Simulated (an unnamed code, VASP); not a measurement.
**SiC (F-43m): VASP beside the unnamed code**

One calculation is typed for both programs; each brings its own data sets. How far apart do they land? The cell is taken from a series of runs on this material, whose earlier steps may have relaxed, scaled, displaced or heated it; both programs get it as it stands.

Program: the unnamed code. Level of theory: plane waves, with VASP 6.6.1 beside it; LDA. Results are calculated unless marked as measured.

**1. Starting point**

The cell holds 216 atoms: 108 Si and 108 C. Cell: a = 12.987 Å, b = 12.987 Å, c = 12.987 Å, α = 90.0°, β = 90.0°, γ = 90.0°.

**2. The unnamed code: single point, LDA**

The unnamed code runs on its default PAW (the set named soft_2) files.

A single point takes one fixed geometry, so differences don't come from the geometry; what else differs is listed under the comparison.

Input file input.yaml:

```yaml
crystal:
  lattice:
    - [12.9869197749, 0.0, 0.0]
    - [0.0, 0.0, -12.9869197749]
    - [0.0, 12.9869197749, 0.0]
  atoms:
    - { symbol: Si, position: [0.0, 0.0, 0.0] }
    - { symbol: Si, position: [0.0, 0.1666666667, 0.1666666667] }
    - { symbol: Si, position: [0.1666666667, 0.0, 0.1666666667] }
    - { symbol: Si, position: [0.1666666667, 0.1666666667, 0.0] }
    - { symbol: C, position: [0.0833333333, 0.0833333333, 0.25] }
    - { symbol: C, position: [0.0833333333, 0.25, 0.0833333333] }
    - { symbol: C, position: [0.25, 0.0833333333, 0.0833333333] }
    - { symbol: C, position: [0.25, 0.25, 0.25] }
    - { symbol: Si, position: [0.0, 0.0, 0.3333333333] }
    - { symbol: Si, position: [0.0, 0.1666666667, 0.5] }
    - { symbol: Si, position: [0.1666666667, 0.0, 0.5] }
    - { symbol: Si, position: [0.1666666667, 0.1666666667, 0.3333333333] }
    - { symbol: C, position: [0.0833333333, 0.0833333333, 0.5833333333] }
    - { symbol: C, position: [0.0833333333, 0.25, 0.4166666667] }
    - { symbol: C, position: [0.25, 0.0833333333, 0.4166666667] }
    - { symbol: C, position: [0.25, 0.25, 0.5833333333] }
    - { symbol: Si, position: [0.0, 0.0, 0.6666666667] }
    - { symbol: Si, position: [0.0, 0.1666666667, 0.8333333333] }
    - { symbol: Si, position: [0.1666666667, 0.0, 0.8333333333] }
    - { symbol: Si, position: [0.1666666667, 0.1666666667, 0.6666666667] }
    - { symbol: C, position: [0.0833333333, 0.0833333333, 0.9166666667] }
    - { symbol: C, position: [0.0833333333, 0.25, 0.75] }
    - { symbol: C, position: [0.25, 0.0833333333, 0.75] }
    - { symbol: C, position: [0.25, 0.25, 0.9166666667] }
    - { symbol: Si, position: [0.0, 0.3333333333, 0.0] }
    - { symbol: Si, position: [0.0, 0.5, 0.1666666667] }
    - { symbol: Si, position: [0.1666666667, 0.3333333333, 0.1666666667] }
    - { symbol: Si, position: [0.1666666667, 0.5, 0.0] }
    - { symbol: C, position: [0.0833333333, 0.4166666667, 0.25] }
    - { symbol: C, position: [0.0833333333, 0.5833333333, 0.0833333333] }
[... 180 atom lines left out ...]
    - { symbol: Si, position: [0.8333333333, 0.6666666667, 0.8333333333] }
    - { symbol: Si, position: [0.8333333333, 0.8333333333, 0.6666666667] }
    - { symbol: C, position: [0.75, 0.75, 0.9166666667] }
    - { symbol: C, position: [0.75, 0.9166666667, 0.75] }
    - { symbol: C, position: [0.9166666667, 0.75, 0.75] }
    - { symbol: C, position: [0.9166666667, 0.9166666667, 0.9166666667] }
basis:
  ecutwfc: 420
  xc_grid: 2
hamiltonian:
  xc: lda
kpoints:
  mp_grid: { grid: [1, 1, 1] }
scf:
  occupations: { method: fermi_dirac, width: 0.01 }
  max_iter: 80
```

Run with:

```
dft run input.yaml --threads 12 --pin off --max-ram 56524MiB --backend cuda --events-out ev --progress --plain --runs-dir out
```

Log:

```text
Engine: dft, aarch64-unknown-linux-gnu
[...]
Pseudopotential: Si, paw, valence charge 4, recommended cutoff 420 eV (normal), Si.paw
Pseudopotential: C, paw, valence charge 4, recommended cutoff 420 eV (normal), C.paw
Functional definition: SPW92
[...]
Crystal: 216 atoms, lattice volume = 2190.375 Å³
Basis set: ecut = 420 eV, 42931 PW (Γ), exchange–correlation on 180×180×180 points (8 copies of the dense FFT grid, shifted against one another)
Bands: 648, of which v1, the nominal top of the filled ones, is band 432 counted from 1 (431 counted from 0)
[...]
Space group: F-43m (ITA 216), of the structure as read, at distance tolerance 1.3e-4 Å
k-points: 1
[...]
Functional: x = slater, c = lda
[...]
SCF iter   2: F=—  HF=-92036.431022 eV  |F-HF|=—  |Δ(HF+E_count)|=   2.80e-1  Δρ=3.24e-3  dr2=1.33e-1  ethr=1.14e-4  ⟨swp⟩=3.0  Hψ=1299  notcnv=0  defer=207
[...]
automatic band count: iteration 3 solves 500 bands in place of 648: the levels show a gap, and the empty bands left out lie too high to hold charge; the band table lists the bands solved (type scf.n_e [...]
[...]
SCF iter   5: F=—  HF=-92036.389978 eV  |F-HF|=—  |Δ(HF+E_count)|=   1.78e-5  Δρ=9.26e-6  dr2=1.54e-6  ethr=4.58e-9  ⟨swp⟩=2.0  Hψ=710  notcnv=0  defer=59
SCF iter   6: F=-92036.389978 eV  HF=-92036.389978 eV  |F-HF|=5.75e-9  |Δ(HF+E_count)|=   1.32e-7  Δρ=1.24e-6  dr2=3.34e-8  ethr=1.16e-10  ⟨swp⟩=3.0  Hψ=948  notcnv=0
SCF 1 converged in 6 iterations: F = -92036.389978 eV  dr2 = 3.34e-8
[...]
SCF converged after 6 iterations
Free energy (F): -92036.389978 eV
[...]
Fermi energy:    10.151763 eV
--- Per-component energies (eV) ---
[...]
```

Elapsed: 2.4 s, on 1 × NVIDIA GB200 with 12 threads of Arm Neoverse V2, shared host; peak memory 1.3 GiB.

The column dr2 measures how far the density is from self-consistency, as an energy; F and HF (Harris–Foulkes) agree once it is small.

**3. VASP: single point, LDA**

The same cell, functional (in two slightly different forms), mesh and smearing now go to VASP, with its own data sets.

Lines of VASP's logs that name or quote its potential files are left out.

Input file INCAR:

```
SYSTEM = SiC
PREC = Accurate
ENCUT = 520
EDIFF = 1E-06
NELM = 120
ISMEAR = -1
SIGMA = 0.01
LREAL = Auto
ALGO = Normal
GGA = PW92
NBANDS = 583
LORBIT = 11
LWAVE = .FALSE.
LCHARG = .FALSE.
ISIF = 2
LASPH = .TRUE.
GGA_COMPAT = .FALSE.
EFERMI = MIDGAP
```

Input file POSCAR:

```
SiC
1.0
   12.9869197749      0.0000000000      0.0000000000
    0.0000000000      0.0000000000    -12.9869197749
    0.0000000000     12.9869197749      0.0000000000
Si C
108 108
Direct
    0.0000000000      0.0000000000      0.0000000000
    0.0000000000      0.1666666667      0.1666666667
    0.1666666667      0.0000000000      0.1666666667
    0.1666666667      0.1666666667      0.0000000000
    0.0000000000      0.0000000000      0.3333333333
    0.0000000000      0.1666666667      0.5000000000
    0.1666666667      0.0000000000      0.5000000000
    0.1666666667      0.1666666667      0.3333333333
    0.0000000000      0.0000000000      0.6666666667
    0.0000000000      0.1666666667      0.8333333333
    0.1666666667      0.0000000000      0.8333333333
    0.1666666667      0.1666666667      0.6666666667
    0.0000000000      0.3333333333      0.0000000000
    0.0000000000      0.5000000000      0.1666666667
    0.1666666667      0.3333333333      0.1666666667
    0.1666666667      0.5000000000      0.0000000000
    0.0000000000      0.3333333333      0.3333333333
    0.0000000000      0.5000000000      0.5000000000
    0.1666666667      0.3333333333      0.5000000000
    0.1666666667      0.5000000000      0.3333333333
    0.0000000000      0.3333333333      0.6666666667
    0.0000000000      0.5000000000      0.8333333333
    0.1666666667      0.3333333333      0.8333333333
    0.1666666667      0.5000000000      0.6666666667
    0.0000000000      0.6666666667      0.0000000000
    0.0000000000      0.8333333333      0.1666666667
    0.1666666667      0.6666666667      0.1666666667
    0.1666666667      0.8333333333      0.0000000000
    0.0000000000      0.6666666667      0.3333333333
    0.0000000000      0.8333333333      0.5000000000
[... 180 atom lines left out ...]
    0.9166666667      0.7500000000      0.4166666667
    0.9166666667      0.9166666667      0.5833333333
    0.7500000000      0.7500000000      0.9166666667
    0.7500000000      0.9166666667      0.7500000000
    0.9166666667      0.7500000000      0.7500000000
    0.9166666667      0.9166666667      0.9166666667
```

Input file KPOINTS:

```
Automatic mesh
0
Gamma
1 1 1
0 0 0
```

The projector-augmented-wave data sets are Si and C (LDA family, release 64).

Run with:

```
export OMP_NUM_THREADS=3
mpirun -np 1 vasp_gam
```

Log:

```text
[banner, memory and clock lines left out]
running    1 mpi-ranks, on    1 nodes
[...]
Offloading initialized ...    1 GPUs detected
[...]
|                                                                             |
|               ----> ADVICE to this user running VASP <----                  |
|                                                                             |
|     You enforced a specific xc type in the INCAR file but a different       |
|     [... a line on the potential file left out ...]
|     I HOPE YOU KNOW WHAT YOU ARE DOING!                                     |
|                                                                             |

 LDA part: xc-table for (Slater(with rela. corr.)+PW92), standard interpolation
 POSCAR, INCAR and KPOINTS ok, starting setup
[...]
entering main loop
       N       E                     dE             d eps       ncg     rms          rms(c)
DAV:   1     0.497784402385E+04    0.49778E+04   -0.45478E+05  1166   0.143E+03
DAV:   2    -0.146649447108E+04   -0.64443E+04   -0.60629E+04  1501   0.288E+02
DAV:   3    -0.201148283929E+04   -0.54499E+03   -0.53913E+03  1420   0.807E+01
DAV:   4    -0.202519269216E+04   -0.13710E+02   -0.13656E+02  1396   0.141E+01
[...]
DAV:  12    -0.179731586384E+04    0.15661E-03   -0.23162E-04  1324   0.159E-02    0.494E-02
DAV:  13    -0.179731585089E+04    0.12950E-04   -0.59754E-05  1380   0.687E-03    0.718E-03
DAV:  14    -0.179731585110E+04   -0.20439E-06   -0.17638E-06   796   0.177E-03
   1 F= -.17973159E+04 E0= -.17973159E+04  d E =0.000000E+00
```

Hardware: 1 × NVIDIA H100 80GB HBM3 (shared with other runs) with 1 MPI rank × 3 threads of AMD EPYC 7R13 (Zen 3), shared host.

From OUTCAR (step 3):

```text
  FREE ENERGIE OF THE ION-ELECTRON SYSTEM (eV)
  ---------------------------------------------------
  free  energy   TOTEN  =     -1797.3158510989 eV

  energy  without entropy=    -1797.3158510989  energy(sigma->0) =    -1797.31585110
```

The run ends at a pressure of 0.14 GPa.

**4. Differences**

Known differences besides the potentials themselves: the two LDA forms differ slightly; the cutoff is 420 eV in the unnamed code and 520 eV in VASP (PREC = Accurate, projectors in real space); VASP's log shows a relativistic correction to its local exchange, the unnamed code's none. Total energies have different zeros and are not compared.

The two programs side by side:

```tsv
quantity	unnamed code	VASP	difference
gap on the k mesh (eV)	1.292	1.284	+0.008
```

A gap on the mesh is an upper bound, since the band edges may lie between its points.

**5. Summary of results**

- difference in gap on the k mesh (single point, LDA): 0.0080 eV

**Reading.** The difference in gap on the k mesh is 0.0080 eV (single point, LDA), within the 0.08 eV picked in this series as the mark of a large difference. How closely two codes agree says nothing of how well the functional describes the real material.

[Lines on the potential files, build, host, timing and source positions are cut from VASP's logs without a mark.]

[Logs are printed without paths, hosts, clocks, repeated set-up lines and the standing remarks that a program may print on its own settings, such as how far it seeks lower states.]

[Hosts, paths, dates, database ids (printed as entryN), source tags and the programs' standing remarks are cut or masked in the printed files.]

[VASP runs that did not converge can be left out without a line of their own.]
